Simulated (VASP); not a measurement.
# ZnSe: convergence, deformation potentials

ZnSe, F-43m (no. 216), 2 atoms in the cell. LDA, deformation potentials by finite strains; PAW potentials Se, Zn (LDA set). VASP 6.6.1.

Wanted: gap deformation potential per relative change of volume within 0.05 eV; valence deformation potential b within 0.03 eV.

Strains: hydrostatic, tetragonal.

The series start from Step (strain, or relative change of volume): 0.01; Cutoff ENCUT (eV): 360; Mesh of the SCF: 7x7x7; SCF threshold EDIFF (eV): 1e-8; PREC: Accurate. Each series keeps the choices made before it, and each single choice may use up half of a tolerance. Times cover all steps of a run.

## Step (strain, or relative change of volume)

| Step (strain, or relative change of volume) | Gap deformation potential per relative change of volume (eV) | Valence deformation potential b (eV) | Time (s) |
|---|---|---|---|
| 0.04 | -4.226 | -1.296 | 63 |
| 0.02 | -4.228 | -1.295 | 61 |
| 0.01 | -4.225 | -1.295 | 60 |
| 0.005 (reference) | -4.220 | -1.293 | 59 |

## Cutoff ENCUT (eV)

| Cutoff ENCUT (eV) | Gap deformation potential per relative change of volume (eV) | Valence deformation potential b (eV) | Time (s) |
|---|---|---|---|
| 190 | -4.425 | -1.296 | 56 |
| 230 | -4.310 | -1.325 | 57 |
| 270 | -4.215 | -1.292 | 57 |
| 360 | -4.226 | -1.296 | 63 |
| 440 (reference) | -4.227 | -1.296 | 67 |

## Mesh of the SCF

| Mesh of the SCF | Gap deformation potential per relative change of volume (eV) | Valence deformation potential b (eV) | Time (s) |
|---|---|---|---|
| 3x3x3 | -4.275 | -1.318 | 52 |
| 4x4x4 | -4.235 | -1.303 | 53 |
| 5x5x5 | -4.226 | -1.297 | 54 |
| 7x7x7 | -4.215 | -1.292 | 57 |
| 9x9x9 (reference) | -4.216 | -1.291 | 63 |

## SCF threshold EDIFF (eV)

| SCF threshold EDIFF (eV) | Gap deformation potential per relative change of volume (eV) | Valence deformation potential b (eV) | Time (s) |
|---|---|---|---|
| 0.0001 | -4.239 | -1.303 | 53 |
| 1e-5 | -4.239 | -1.304 | 52 |
| 1e-6 | -4.235 | -1.303 | 53 |
| 1e-8 (reference) | -4.235 | -1.303 | 53 |

## PREC

| PREC | Gap deformation potential per relative change of volume (eV) | Valence deformation potential b (eV) | Time (s) |
|---|---|---|---|
| Accurate | -4.239 | -1.303 | 53 |
| Normal | -4.239 | -1.303 | 51 |

## Question

The rows run from the loosest to the tightest (no order: PREC). For each series: choose the loosest value from which every tighter one stays within half of the tolerance; where there is no order, keep the first row unless others stay within half of the tolerance and take at least 30 % less time, and then take the fastest.

## Answer

- Step (strain, or relative change of volume): 0.04
- Cutoff ENCUT (eV): 270
- Mesh of the SCF: 4x4x4
- SCF threshold EDIFF (eV): 0.0001
- PREC: Accurate

## All choices together

| Input | Gap deformation potential per relative change of volume (eV) | Valence deformation potential b (eV) | Time (s) |
|---|---|---|---|
| default ENCUT, PREC, EDIFF and LASPH (naive) | -4.240 | -1.298 | 52 |
| chosen settings | -4.239 | -1.303 | 53 |
| reference settings throughout | -4.220 | -1.293 | 82 |

The tolerance is met.

## The input

INCAR.step1:
```
SYSTEM = ZnSe
  ALGO = Normal
  EDIFF = 1E-8
  EDIFFG = -0.001
  EFERMI = MIDGAP
  ENCUT = 360
  GGA = CA
  IBRION = 2
  ISIF = 3
  ISMEAR = 0
  LASPH = .TRUE.
  LCHARG = .FALSE.
  LREAL = .FALSE.
  LWAVE = .FALSE.
  NELM = 100
  NSW = 60
  PREC = Accurate
  SIGMA = 0.01
```

INCAR.step2, as INCAR.step1 but for:
```
- EDIFFG = -0.001
- IBRION = 2
- ISIF = 3
- NSW = 60
+ ISYM = 0
+ NBANDS = 17
```

INCAR.step3, as INCAR.step2 but for:
```
- EDIFF = 1E-8
- ENCUT = 360
- ISYM = 0
+ EDIFF = 1E-4
+ ENCUT = 270
+ ICORELEVEL = 1
```

KPOINTS.step1:
```
k-points
0
Gamma
  9 9 9
```

KPOINTS.step2:
```
k-points
0
Gamma
  10 10 10
```

KPOINTS.step3:
```
Automatic mesh
0
Gamma
  4 4 4
  0 0 0
```

KPOINTS_OPT:
```
Gamma, valence top, conduction bottom
3
Reciprocal
 0.0000000000  0.0000000000  0.0000000000 1
 0.0000000000  0.0000000000  0.0000000000 1
 0.0000000000  0.0000000000  0.0000000000 1
```

POSCAR.step1:
```
ZnSe
1.0
    0.0000000000      2.8338000000      2.8338000000
    2.8338000000      0.0000000000      2.8338000000
    2.8338000000      2.8338000000      0.0000000000
Se Zn
1 1
Direct
    0.7500000000      0.7500000000      0.7500000000
    0.0000000000      0.0000000000      0.0000000000
```

POSCAR.step2:
```
Se Zn
 1.0000000000000000
     0.0000000000000000    2.7848319085696480    2.7848319085696480
     2.7848319085696480   -0.0000000000000000    2.7848319085696480
     2.7848319085696480    2.7848319085696480    0.0000000000000000
 Se  Zn
   1   1
Direct
  0.7500000000000000  0.7500000000000000  0.7500000000000000
  0.0000000000000000  0.0000000000000000 -0.0000000000000000
```

POSCAR.step3:
```
Se Zn
 1.0000000000000000
     0.0000000000000000    2.7479472605464847    2.7479472605464847
     2.7479472605464847   -0.0000000000000000    2.7479472605464847
     2.7479472605464847    2.7479472605464847    0.0000000000000000
 Se  Zn
   1   1
Direct
  0.7500000000000001  0.7500000000000001  0.7500000000000001
  0.0000000000000000  0.0000000000000000 -0.0000000000000000
```

POSCAR.step4:
```
Se Zn
 1.0000000000000000
     0.0000000000000000    2.8222116451555816    2.8222116451555816
     2.8222116451555816   -0.0000000000000000    2.8222116451555816
     2.8222116451555816    2.8222116451555816    0.0000000000000000
 Se  Zn
   1   1
Direct
  0.7499999999999997  0.7499999999999997  0.7500000000000006
  0.0000000000000000  0.0000000000000000 -0.0000000000000000
```

POSCAR.step5:
```
Se Zn
 1.0000000000000000
     0.0000000000000000    2.8219630006839100    2.7105697243411244
     2.8219630006839100    0.0000000000000000    2.7105697243411244
     2.8219630006839100    2.8219630006839100    0.0000000000000000
 Se  Zn
   1   1
Direct
  0.7500000000000002  0.7500000000000002  0.7499999999999999
  0.0000000000000000  0.0000000000000000 -0.0000000000000000
```

POSCAR.step6:
```
Se Zn
 1.0000000000000000
     0.0000000000000000    2.7477008164553860    2.8590940927981716
     2.7477008164553860    0.0000000000000000    2.8590940927981716
     2.7477008164553860    2.7477008164553860    0.0000000000000000
 Se  Zn
   1   1
Direct
  0.7499999999999998  0.7500000000000001  0.7499999999999999
  0.0000000000000000 -0.0000000000000000  0.0000000000000000
```

Commands (each step's output is kept before the next begins):
```
cat potpaw_LDA.64/Se/POTCAR potpaw_LDA.64/Zn/POTCAR > POTCAR
cp INCAR.step1 INCAR
cp KPOINTS.step1 KPOINTS
cp POSCAR.step1 POSCAR
mpirun -np 2 vasp_std > vasp.out
cp CONTCAR POSCAR
cp INCAR.step2 INCAR
cp KPOINTS.step2 KPOINTS
cp POSCAR.step2 POSCAR
mpirun -np 2 vasp_std > vasp.out
cp INCAR.step3 INCAR
cp KPOINTS.step3 KPOINTS
cp POSCAR.step3 POSCAR
mpirun -np 2 vasp_std > vasp.out
cp POSCAR.step4 POSCAR
mpirun -np 2 vasp_std > vasp.out
cp POSCAR.step5 POSCAR
mpirun -np 2 vasp_std > vasp.out
cp POSCAR.step6 POSCAR
mpirun -np 2 vasp_std > vasp.out
```

The naive input happens to agree within the tolerance here, in 52 s.

Limits: Shifts of single edges take the deepest core levels as the reference, which a strain moves a little too.

The chosen input took VASP 6.6.1 53 s on 2 cores (Intel Xeon 6975P-C (Granite Rapids)), a shared host.

## An input that fails: strain step below the numerical noise

It runs to its end, but against the unchanged starting input it is off by 1.725 eV in the gap deformation potential per relative change of volume, 0.372 eV in the valence deformation potential b.

Step (strain; for the hydrostatic kind the relative change of volume): 0.01 becomes 2e-5.

Changes against the starting input:
```
(POSCAR.step3)
-     0.0000000000000000    2.7755645896534586    2.7755645896534586
-     2.7755645896534586   -0.0000000000000000    2.7755645896534586
-     2.7755645896534586    2.7755645896534586    0.0000000000000000
+     0.0000000000000000    2.7848133430854758    2.7848133430854758
+     2.7848133430854758   -0.0000000000000000    2.7848133430854758
+     2.7848133430854758    2.7848133430854758    0.0000000000000000
-  0.7499999999999998  0.7499999999999998  0.7500000000000004
+  0.7500000000000000  0.7500000000000000  0.7500000000000000
(POSCAR.step4)
-     0.0000000000000000    2.7941301700912495    2.7941301700912495
-     2.7941301700912495   -0.0000000000000000    2.7941301700912495
-     2.7941301700912495    2.7941301700912495    0.0000000000000000
+     0.0000000000000000    2.7848504741775906    2.7848504741775906
+     2.7848504741775906   -0.0000000000000000    2.7848504741775906
+     2.7848504741775906    2.7848504741775906    0.0000000000000000
-  0.7500000000000000  0.7500000000000000  0.7500000000000000
+  0.7499999999999999  0.7499999999999999  0.7500000000000002
(POSCAR.step5)
-     0.0000000000000000    2.7941146815982139    2.7662663625125168
-     2.7941146815982139    0.0000000000000000    2.7662663625125168
-     2.7941146815982139    2.7941146815982139    0.0000000000000000
+     0.0000000000000000    2.7848504741157054    2.7847947774775337
+     2.7848504741157054    0.0000000000000000    2.7847947774775337
+     2.7848504741157054    2.7848504741157054    0.0000000000000000
-  0.7499999999999998  0.7499999999999998  0.7500000000000003
+  0.7499999999999999  0.7499999999999999  0.7500000000000006
(POSCAR.step6)
-     0.0000000000000000    2.7755491355410826    2.8033974546267788
-     2.7755491355410826    0.0000000000000000    2.8033974546267788
-     2.7755491355410826    2.7755491355410826    0.0000000000000000
+     0.0000000000000000    2.7848133430235906    2.7848690396617624
+     2.7848133430235906    0.0000000000000000    2.7848690396617624
+     2.7848133430235906    2.7848133430235906    0.0000000000000000
-  0.7499999999999998  0.7500000000000001  0.7500000000000002
+  0.7500000000000000  0.7500000000000000  0.7499999999999998
```
